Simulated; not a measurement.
Single point with PBE, no spin polarisation. Cutoff 420 eV, PAW datasets, 8×4×8 Γ-centred k mesh, gaussian filling (width 0.265 eV).

Computed maps in the lattice plane spanned by a (left to right, 5.25 Å, 16 points from zero) and b (bottom to top, 10.49 Å, 26 points from zero), 120° apart, at height 0.000 along c. The fields are smooth PAW ones with compensation charges, not the true ones near nuclei.

Valence density. Digits on a logarithmic scale: 0 up to 0.03 e/Å³, each further digit a factor of 1.6, 9 from 1.3 e/Å³ up:
```
8986556666557998
9865689987667899
6557999997656777
5569999997555565
5689999975556665
5689999755678876
5678876557999986
5566655579999986
5565555799999965
6777656799999755
9998766789986568
8899755666655689
7898655555556898
8986556666557998
9865689987667899
6557999997656777
5569999997555565
5689999975556665
5689999755678876
5678876557999986
5566655579999986
5565555799999965
6777656799999755
9998766789986568
8899755666655689
7898655555556898
```

ELF. Ten even steps from '0' (0.00) to '9' (0.82):
```
2994233333325971
9843445654436999
4234688875423687
2346855864322222
2347758733234443
2247886322345543
2345543223688742
2344432337857743
2222223468558643
4786324578886432
9999634456544348
2179523333332499
0098222222222890
2994233333325971
9843445654436999
4234688875423687
2346855864322222
2347758733234443
2247886322345543
2345543223688742
2344432337857743
2222223468558643
4786324578886432
9999634456544348
2179523333332499
0098222222222890
```

Question: The cell is ThIr$_{5}$. Which atoms lie within 0.2 Å of this plane, and where (fractions of a and b)?

Answer: Th at (0.00, 0.00), Th at (0.00, 0.50), Ir at (0.33, 0.33), Ir at (0.33, 0.83), Ir at (0.67, 0.17), Ir at (0.67, 0.67). The whole cell:
```
CELL_PARAMETERS angstrom
5.24551 0.00000 0.00000
-5.24551 9.08550 0.00000
0.00000 0.00000 4.30688
ATOMIC_POSITIONS crystal
Th 0.00000 0.00000 0.00000
Th 0.00000 0.50000 0.00000
Ir 0.50000 0.00000 0.50000
Ir 0.50000 0.50000 0.50000
Ir 0.50000 0.25000 0.50000
Ir 0.50000 0.75000 0.50000
Ir 0.00000 0.25000 0.50000
Ir 0.00000 0.75000 0.50000
Ir 0.33330 0.33335 0.00000
Ir 0.33330 0.83335 0.00000
Ir 0.66660 0.16665 0.00000
Ir 0.66660 0.66665 0.00000
```

Origin: a known structure type with other elements, at an estimated volume, so it need not be a known compound. Caveats: wide smearing.

Time and hardware: the run behind this (12 atoms in its input) needed 4.7 min on one thread (processor not recorded). The program was a development build.
